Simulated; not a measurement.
Theory: DFT PBE, scalar-relativistic, plane waves, PAW, and for the lanthanide a 4f-in-core norm-conserving potential. Settings: cutoff 690 eV, Γ-centred meshes spaced at most about 0.3 Å⁻¹, and about 0.25 Å⁻¹ or finer for metals (2π included), Gaussian smearing. No spin polarisation.

Each guess is relaxed in cell and atoms at zero pressure, on a coarse mesh first where it starts far from rest and then on a converged one. The steps can't lower the symmetry of the start, but it can rise. Energies are static (0 K, no zero-point motion).

Two unrelaxed guesses for HoO₃:

A.

Space group P4/mmm (No. 123). a = 3.773 Å, b = 3.773 Å, c = 4.369 Å, α = 90.00°, β = 90.00°, γ = 90.00°
| atom | site | symmetry | x | y | z |
| --- | --- | --- | --- | --- | --- |
| Ho | 1d | 4/mmm | 0.5000 | 0.5000 | 0.5000 |
| O | 1c | 4/mmm | 0.5000 | 0.5000 | 0.0000 |
| O | 2e | mmm. | 0.0000 | 0.5000 | 0.5000 |

B.

Space group P-6m2 (No. 187). a = 2.724 Å, b = 2.724 Å, c = 8.206 Å, α = 90.00°, β = 90.00°, γ = 120.00°
```tsv
atom	site	symmetry	x	y	z
Ho	1b	-6m2	0.0000	0.0000	0.5000
O	1a	-6m2	0.0000	0.0000	0.0000
O	2i	3m.	0.6667	0.3333	0.7329
```

Task: Where do they end, and which end is lower?

Result: B ends lower, by 0.55 eV/atom. A: P4/mmm at 15.6 Å³/atom → Pm-3m (ReO3 type) at 21.5 Å³/atom; B: P-6m2 at 13.2 Å³/atom → P-6m2 at 14.8 Å³/atom. Counting O atoms around Ho (those within 1.25 times the shortest such distance or 1.15 times the sum of covalent radii, 1.27 where that leaves under three; a plus sign parts nearer from farther groups), the end of A has Ho 6 and the end of B has Ho 2+6. The end of B holds O–O pairs (shortest 1.48 Å, as in peroxide); in the end of A the shortest O–O distance is 3.12 Å. End of A. Conventional cell: a = 4.412 Å. Around Ho lie 6 O at 2.21 Å; O has 2 Ho at 2.21 Å. End of B. Conventional cell: a = 3.966 Å, c = 4.352 Å. Ho has 2 O at 2.18 Å and 6 O at 2.41 Å; around O on a site of symmetry -6m2 lie 2 Ho at 2.18 Å and 6 O at 2.70 Å; O on a site of symmetry 3m is surrounded by 1 O at 1.48 Å, 3 Ho at 2.41 Å and 3 O at 2.70 Å.

Ends held by symmetry can be saddle points. In P-6m2, Pm-3m an odd number of valence electrons (the lanthanide is held trivalent, its 4f shell in the core) allows no gap without spin; another valence of the lanthanide, a larger cell or a magnetic state could open one. A magnetic state wasn't ruled out in cells without spin, among them P-6m2, Pm-3m.

The lanthanide is trivalent by construction, without f bands, f moments or other valences.
